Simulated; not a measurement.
The calculation used an electronic-structure code, DFT PBE, scalar-relativistic, plane waves, PAW. All cells share a 420 eV cutoff and Γ-centred k meshes spaced about 0.3 Å⁻¹ or finer (0.25 for metals, 2π included). No spin polarisation.

Structures of Si7N, relaxed with PBE:

A.

```
Si N
1.0
     5.18954    0.00000    0.00000
     0.00000    5.18954    0.00000
     0.00000    0.00000    5.18954
Si N
7 1
Direct
  0.22487 0.22487 0.22487
  0.00000 0.50000 0.50000
  0.50000 0.50000 0.00000
  0.50000 0.00000 0.50000
  0.77513 0.22487 0.77513
  0.77513 0.77513 0.22487
  0.22487 0.77513 0.77513
  0.00000 0.00000 0.00000
```

B.

```
Si N
1.0
     7.33415    0.00000    0.00000
    -3.66708    6.35156    0.00000
     0.00000    0.00000    5.92843
Si N
14 2
Direct
  0.33333 0.66667 0.82186
  0.65542 0.82771 0.00261
  0.17229 0.82771 0.00261
  0.17229 0.34458 0.00261
  0.37291 0.18645 0.89941
  0.81355 0.62709 0.89941
  0.81355 0.18645 0.89941
  0.66667 0.33333 0.32186
  0.82771 0.65542 0.50261
  0.34458 0.17229 0.50261
  0.82771 0.17229 0.50261
  0.18645 0.37291 0.39941
  0.18645 0.81355 0.39941
  0.62709 0.81355 0.39941
  0.33333 0.66667 0.50210
  0.66667 0.33333 0.00210
```

C.

```
Si N
1.0
     3.59832    2.07749    6.48011
    -3.59832    2.07749    6.48011
     0.00000   -4.15498    6.48011
Si N
14 2
Direct
  0.43942 0.43942 0.43942
  0.56058 0.56058 0.56058
  0.43703 0.94397 0.43703
  0.56297 0.05603 0.56297
  0.56297 0.56297 0.05603
  0.43703 0.43703 0.94397
  0.96096 0.96096 0.40007
  0.40007 0.96096 0.96096
  0.96096 0.40007 0.96096
  0.59993 0.03904 0.03904
  0.03904 0.03904 0.59993
  0.03904 0.59993 0.03904
  0.94397 0.43703 0.43703
  0.05603 0.56297 0.56297
  0.09489 0.09489 0.09489
  0.90511 0.90511 0.90511
```

With PBE the energies per atom relative to A are: B −75 meV, C −121 meV.

Problem. What do the differences become with r2SCAN (500 eV) at these PBE geometries?

Solution. The order stays C < B < A.

```tsv
cell	group	coarse PBE screen (meV/atom, to 10)	PBE, fine mesh (meV/atom)	r2SCAN at the PBE cell (meV/atom)	r2SCAN pressure (GPa)	gap PBE (eV)	gap r2SCAN (eV)
A	P-43m	0	0	0	-1.6	0.00	0.00
B	P6_3mc	-70	-75	-77	-1.6	0.00	0.00
C	R-3m	-110	-121	-141	-1.8	0.00	0.00
```

Energies count from A, gaps are read on the mesh, and pressure is positive in compression.

Even the lowest cell shown lies +0.03 eV/atom against the elements' standard structures at this level. Trial moments fell under 0.15 μB along the way in P-43m, P6_3mc and R-3m; another start might hold them. With atoms moved at random, B and C came back. A had no clear such test and can be a saddle point.

Wall-clock times, where recorded: PBE single point (5 runs, 8 to 16 atoms), 3.2 to 10 s each on one thread; r2SCAN single point (3 runs, 8 to 16 atoms), 4.2 to 20 s each on one thread; PBE cell relaxation (3 runs, 8 to 16 atoms), 7.8 to 47 s each on one thread; PBE phonon run, 3.6 min on 3 threads. They ran on AMD EPYC 9R45 (Zen 5). Launch command of the longest: `dft run input.yaml --threads 3 --pin off --max-ram 7680MiB --backend cpu --events-out ev --progress --plain --runs-dir out`. Each time covers all that its run computed. The hosts were shared with other jobs. The program was a development build.
